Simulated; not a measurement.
Computed with an electronic-structure code, DFT PBE, scalar-relativistic, plane waves, PAW. Settings: cutoff 420 eV, Γ-centred meshes spaced at most about 0.3 Å⁻¹, and about 0.25 Å⁻¹ or finer for metals (2π included), Gaussian smearing. No spin polarisation.

All energies are static (0 K, no zero-point motion).

Two forms of ZrTi3Si8 were relaxed alike.

A.

```
CELL_PARAMETERS angstrom
2.44291 -4.34255 0.00000
2.44291 4.34255 0.00000
0.00000 0.00000 8.39795
ATOMIC_POSITIONS crystal
Zr 0.50000 0.50000 0.00000
Ti 0.00000 0.00000 0.50000
Ti 0.50000 0.00000 0.74797
Ti 0.00000 0.50000 0.25203
Si 0.00000 0.00000 0.83127
Si 0.50000 0.50000 0.34308
Si 0.00000 0.00000 0.16873
Si 0.50000 0.50000 0.65692
Si 0.50000 0.00000 0.09436
Si 0.00000 0.50000 0.58618
Si 0.50000 0.00000 0.41382
Si 0.00000 0.50000 0.90564
```

B.

```
CELL_PARAMETERS angstrom
2.44697 -4.19727 0.00000
2.44697 4.19727 0.00000
0.00000 0.00000 8.67471
ATOMIC_POSITIONS crystal
Zr 0.50000 0.50000 0.00000
Ti 0.00000 0.00000 0.50000
Ti 0.00000 0.50000 0.25166
Ti 0.50000 0.00000 0.74834
Si 0.16095 0.83905 0.00000
Si 0.66296 0.33704 0.50000
Si 0.83905 0.16095 0.00000
Si 0.33704 0.66296 0.50000
Si 0.33554 0.15611 0.25591
Si 0.84389 0.66446 0.74409
Si 0.66446 0.84389 0.25591
Si 0.15611 0.33554 0.74409
```

Problem. Which arrangement of the elements on these sites is preferred, and by what margin?

Solution. They are level within the accuracy (1 meV/atom apart, with B the lower in these runs). The two share one framework of sites and differ in which element sits where. A has space group C222 (No. 21), 14.8 Å³/atom and no gap on its mesh; B has space group C222 (No. 21), 14.8 Å³/atom and no gap. Counting Si atoms around Ti and Zr (those within 1.25 times the shortest such distance or 1.15 times the sum of covalent radii, 1.27 where that leaves under three; a plus sign parts nearer from farther groups; a slash parts the counts of unlike sites), A has Zr 10, Ti 10 and B has Zr 10, Ti 10/4+6. B holds Si–Si chains (shortest 2.53 Å); in A the shortest Si–Si distance is 2.56 Å, near bonding range too. In A, Zr is surrounded by 4 Si at 2.61 Å, 6 Si at 2.82–2.88 Å and 4 Ti at 3.27 Å; around Ti on a site of symmetry 222 lie 4 Si at 2.59 Å, 6 Si at 2.78 Å and 4 Ti at 3.25 Å; Si on its first site is surrounded by 2 Si at 2.57 Å, 2 Ti at 2.59 Å, 1 Ti at 2.78 Å, 2 Zr at 2.82 Å, 3 Si at 2.83–2.85 Å and 4 Si at 3.23–3.33 Å; 4 more sites not described. In B, Zr is surrounded by 10 Si at 2.65–2.85 Å and 4 Ti at 3.27 Å; around Ti on a site of symmetry 222 lie 4 Si at 2.55 Å, 6 Si at 2.80–2.83 Å and 4 Ti at 3.25 Å; around Si on a site of symmetry 2 lie 3 Si at 2.59–2.70 Å, 2 Ti at 2.61 Å, 3 Zr at 2.80–2.85 Å, 2 Si at 2.87 Å and 4 Si at 3.29 Å; 3 more sites not described. Both come from invented guesses. Shaken at random and relaxed again, A came back. Shaken at random and relaxed again, B came back. The lowest form computed isn't among them: it has space group C222 (No. 21), 14.8 Å³/atom and lies 5 meV/atom below the best shown. Checks on A: no imaginary mode at Γ (other wave vectors untested).

For metals, differences of a few meV/atom aren't resolved.
